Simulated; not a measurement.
A crystal relaxed with r2SCAN has space group P3m1 (No. 156) and a = 4.002 Å, c = 11.579 Å.

```
atom  site       x       y       z
  Xx    1b  0.3333  0.6667  0.9969
  La    1b  0.3333  0.6667  0.4906
  La    1c  0.6667  0.3333  0.2177
  La    1c  0.6667  0.3333  0.7583
   N    1b  0.3333  0.6667  0.1700
   N    1b  0.3333  0.6667  0.7070
   N    1c  0.6667  0.3333  0.4367
   N    1c  0.6667  0.3333  0.9729
```

r2SCAN gives an indirect gap of 1.69 eV, from H to Γ; the least direct gap is 2.11 eV at H. With HSE06 the valence top lies at H and the conduction bottom at Γ, 2.39 eV higher; the smallest vertical gap, at H, is 2.89 eV. The PBE gap is indirect, 1.35 eV (H to Γ), below the direct gap of 1.84 eV at H. Meshes: r2SCAN 12×12×2, HSE06 6×6×2, PBE 12×12×2. r2SCAN's ε∞ is 6.5 in all directions.

Problem. Which element is Xx?
A. Y
B. Lu
C. Sc

Solution. C. Xx is Sc: La₃ScN₄ as one 8-atom ordering (P3m1) on the wurtzite lattice. Around Sc lie 4 N at 2.00–2.33 Å; around La lie 4 N at 2.39–2.51 Å; around La lie 4 N at 2.38–2.54 Å; around La lie 4 N at 2.39–2.49 Å; around N lie 1 Sc at 2.00 Å and 3 La at 2.38 Å; around N lie 4 La at 2.39–2.51 Å; around N lie 4 La at 2.39–2.54 Å; around N lie 3 Sc at 2.33 Å and 1 La at 2.49 Å.

All values are calculated for a non-magnetic cell, which may be hypothetical.

The runs are scalar-relativistic, without spin-orbit coupling.

The meshes of the hybrids are coarse, so their gaps aren't converged to the digits shown.

Timing: 7 timed runs behind this (inputs of 8 atoms) took 6.3 s to 1.8 min of wall time each (median 34 s), on 4 threads of Arm Neoverse V2 or Intel Xeon 6975P-C (Granite Rapids). Among them: PBE band structure, 6.3 s; r2SCAN single point, 7.1 s; r2SCAN relaxation, 20 s; PBE relaxation, 34 s; HSE06 single point, 96 s. Each time covers all that its run computed. The hosts were shared, and the program was a development build.
